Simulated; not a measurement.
**AlIn3As4 and its competing phases**

All numbers below come from DFT PBE, scalar-relativistic, plane waves, PAW. All cells share a 420 eV cutoff and Γ-centred k meshes spaced at most about 0.3 Å⁻¹ (about 0.25 or finer for metals, 2π included). No spin polarisation.

Formation energies are uncorrected and refer to the elements' standard structures at the same level.

Temperature and zero-point effects are left out. For metals, differences of a few meV/atom aren't resolved. The reference form of As is held partly by dispersion forces, which this level lacks.

The competitors are the elements and 3 reference phases of this chemical system (from databases or known types: AlAs, In3As, InAs), relaxed at the same level; other known phases may be missing.

The candidate was reached from: Al and In ordered on zinc blende sites.

```cif
data_structure
_symmetry_space_group_name_H-M 'P-43m'
_symmetry_Int_Tables_number 215
_cell_length_a 6.0642
_cell_length_b 6.0642
_cell_length_c 6.0642
_cell_angle_alpha 90.000
_cell_angle_beta 90.000
_cell_angle_gamma 90.000
_cell_volume 223.01
loop_
_atom_site_label
_atom_site_type_symbol
_atom_site_symmetry_multiplicity
_atom_site_Wyckoff_symbol
_atom_site_fract_x
_atom_site_fract_y
_atom_site_fract_z
_atom_site_occupancy
Al1 Al 1 b 0.50000 0.50000 0.50000 1
In1 In 3 d 0.00000 0.00000 0.50000 1
As1 As 4 e 0.26104 0.26104 0.26104 1
```

Q: Where does it stand against these competitors?

A: Not stable. Its formation energy is -0.294 eV/atom. The lowest competing mixture at this composition is this:

```tsv
phase	space group	source	share of atoms	ΔE_f (eV/atom)
AlAs	F-43m (No. 216)	COD	0.2500	-0.487
InAs	F-43m (No. 216)	Materials Project	0.7500	-0.244
```

The mixture lies at -0.305 eV/atom, and the candidate lies 11 meV/atom above it. The candidate matches no cell in the subsets of the Crystallography Open Database and the Materials Project at hand. That margin is within the range where metastable phases are often made. Whether it is a true minimum wasn't tested by phonons.
